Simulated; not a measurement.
Method: DFT PBE, scalar-relativistic, plane waves, PAW. All cells share a 420 eV cutoff and Γ-centred k meshes spaced at most about 0.3 Å⁻¹ (about 0.25 or finer for metals, 2π included). No spin polarisation.

These are static total energies at zero pressure.

Question: Order these relaxed structures of AsP2 by energy, lowest first, with the energy over the lowest of them.
A.

```xyz
6
Lattice="4.9823 0.0000 0.0000 0.0000 6.1778 0.0000 0.0000 0.0000 3.8453" Properties=species:S:1:pos:R:3 pbc="T T T"
P     0.8553    2.4566    0.0000
P     4.1270    3.7213    0.0000
P     3.3464    0.6323    1.9226
P     1.6358    5.5455    1.9226
As    0.0000    0.0000    0.0000
As    2.4911    3.0889    1.9226
```

B.

```xyz
3
Lattice="-1.7651 1.7651 5.1598 1.7651 -1.7651 5.1598 1.7651 1.7651 -5.1598" Properties=species:S:1:pos:R:3 pbc="T T T"
P     0.0000    0.0000    6.2401
P     0.0000    0.0000    4.0796
As    0.0000    0.0000    0.0000
```

Answer: A (0 meV/atom), B (273 meV/atom). Forms: A marcasite type, Pnnm; B I4/mmm. Counting all near atoms (for each partner element, those within 1.25 times its shortest distance or 1.15 times the sum of covalent radii, where it is the nearest in units of that sum or under 1.3; a plus sign parts groups by distance over the sum of covalent radii; the shortest distance is added where it exceeds 1.18 times the sum of covalent radii): A has As 6, P 1+3; B has As 8 from 2.7 Å, P 1+4. A and B both hold P–P pairs. Both come from invented guesses. Even the lowest of the cells shown lies +0.20 eV/atom against the elements.

Weakly bound directions are ill-defined at this level, which has no dispersion term (I4/mmm), and this can change margins and order among such cells. In I4/mmm an odd number of electrons in the primitive cell allows no gap without spin; a larger cell or a magnetic state could open one. Cells relaxed within their symmetry can be saddle points. Some types were kept out of the candidates beforehand, so the set may lack a known form.
